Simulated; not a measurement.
SrMnO₂: input and output

The input, for the program (plane waves, PAW):

```yaml
crystal:
  lattice:
    - [0.0, 3.044051, 0.0]
    - [2.996155, -1.522026, 0.0]
    - [-0.606415, 1.522026, -5.657294]
  atoms:
    - { symbol: O, position: [0.278, 0.761, 0.205] }
    - { symbol: O, position: [0.722, 0.239, 0.795] }
    - { symbol: Sr, position: [0.5, 0.5, 0.5] }
    - { symbol: Mn, position: [0.0, 0.0, 0.0] }
  symmetry: { tolerance: 0.0003 }
kpoints:
  mp_grid: { grid: [7, 7, 7], shift: [0, 0, 0] }
  band_path:
    path:
      - [0.0, 0.0, 0.0]
      - [0.65205178, -0.32602589, 0.32602589]
      - [0.34794822, -0.67397411, 0.67397411]
      - [0.0, -0.5, 0.5]
      - [0.0, 0.0, 0.0]
      - [0.0, -0.5, 0.0]
      - [0.40567971, -0.70283985, 0.20283985]
      - [0.59432029, -0.29716015, -0.20283985]
      - [0.0, 0.0, -0.5]
      - [0.0, 0.0, 0.0]
      - [0.5, -0.5, 0.0]
    npoints: 14
magnetization:
  spin_polarized: false
scf:
  occupations: { method: cold, width: 0.0111 }
  lower_state_search: "off"
  max_iter: 200
hamiltonian:
  pseudopotentials: { kind: paw }
  xc: r2scan
basis:
  ecutwfc: 500
  fft_grid_basis: typed
output:
  forces: true
  stress: true
  eigenvalues: true
  bader: true
  populations: true
  elf: true
  write_potential: true
  volumetric_format: npy
  dos:
    e_range: [-12, 8]
    de: 0.05
    projected: { site_lists: { Mn: [Mn], O: [O], Sr: [Sr] } }
  write_density: true
checkpoint:
  read: saved_state
```

Run as

```sh
dft run input.yaml --threads 1 --pin off --max-ram 2560MiB --backend cpu --events-out ev --progress --plain --runs-dir out
```

The run starts from an earlier solution of this cell. 

Output (shortened):

```
Pseudopotentials: kind: paw
Pseudopotential: O, paw, valence charge 6, recommended cutoff 500 eV (meta_gga), O.paw
Pseudopotential: Sr, paw, valence charge 10, recommended cutoff 500 eV (meta_gga), Sr.paw
Pseudopotential: Mn, paw, valence charge 15, recommended cutoff 500 eV (meta_gga), Mn.paw
Functional definition: r2SCAN
  exchange = r2scan_x(k0 = k0, k1 = k1, a1 = a1)
  correlation = r2scan_c
Crystal: 4 atoms, lattice volume = 51.597 Å³
Basis set: ecut = 500 eV, 1307 PW (Γ), exchange–correlation on 96×100×180 points (64 copies of the dense FFT grid, shifted against one another)
Bands: 23, of which v1, the nominal top of the filled ones, is band 19 counted from 1 (18 counted from 0)
Symmetry: 4 space group operations
Space group: C2/m (ITA 12), of the structure as read, at distance tolerance 1.1e-3 Å
k-points: 100 of 343
Initial density: read from a saved state, or passed on in memory by an earlier SCF of this step, an earlier step, the calling program or the single point that the run made first
Functional: x = r2scan, c = r2scan; τ floored in thin density (d = 2e-4 eV/Å³)
SCF iter   1: F=—  Δρ=1.15e-2  dr2=1.19e-2  dr2_τ=9.69e-3
SCF iter   2: F=—  S|Δr|=    0.00e0  Δρ=5.22e-3  dr2=1.67e-3  dr2_τ=2.82e-3
SCF iter   3: F=—  S|Δr|=    0.00e0  Δρ=1.97e-3  dr2=5.28e-4  dr2_τ=3.65e-4
SCF iter   4: F=—  S|Δr|=    0.00e0  Δρ=1.19e-3  dr2=3.28e-4  dr2_τ=1.60e-5
SCF iter   5: F=—  S|Δr|=    0.00e0  Δρ=4.40e-4  dr2=3.16e-5  dr2_τ=1.35e-5
SCF iter   6: F=—  S|Δr|=    0.00e0  Δρ=2.20e-4  dr2=1.08e-5  dr2_τ=4.29e-7
SCF iter   7: F=—  S|Δr|=    0.00e0  Δρ=1.14e-4  dr2=4.66e-6  dr2_τ=1.21e-7
SCF iter   8: F=—  S|Δr|=    0.00e0  Δρ=5.54e-5  dr2=5.59e-7  dr2_τ=1.80e-8
SCF iter   9: F=-8597.1461 eV  S|Δr|=    0.00e0  Δρ=1.95e-5  dr2=6.29e-8  dr2_τ=6.72e-9
Free energy (F): -8597.1461 eV
Harris-Foulkes:  -8597.1461 eV  (|F-HF|=1.59e-8)
Internal energy: -8597.1460 eV  (E = F + TS)
E sigma→0 (E₀):  -8597.1461 eV
Entropy (-TS):   -0.0001 eV (-0.032 meV/atom)
Fermi energy:    12.6767 eV
--- Stress (GPa, compression-positive) ---
       -6.4266       0.0000       5.3605
        0.0000      -0.2291       0.0000
        5.3602       0.0000     -19.9852
  P = ⅓ Tr σ = -8.8803 GPa (-88.803 kbar)
--- Bader charges: 4 sites ---
  site symbol  charge [e]  shift [e]
     0      O     -1.3739     0.0010
     1      O     -1.3739     0.0010
     2     Sr      1.4570     0.0002
     3     Mn      1.2907     0.0022
```

Origin: a known structure type with other elements, at an estimated volume, so it need not be a known compound. Caveats: no spin polarisation, so a magnetic state may lie lower; the k mesh is coarse if the cell is a metal.

It took 45 s on 1 thread of Arm Neoverse V2 (shared host), peak memory 0.52 GiB, starting from a saved density.
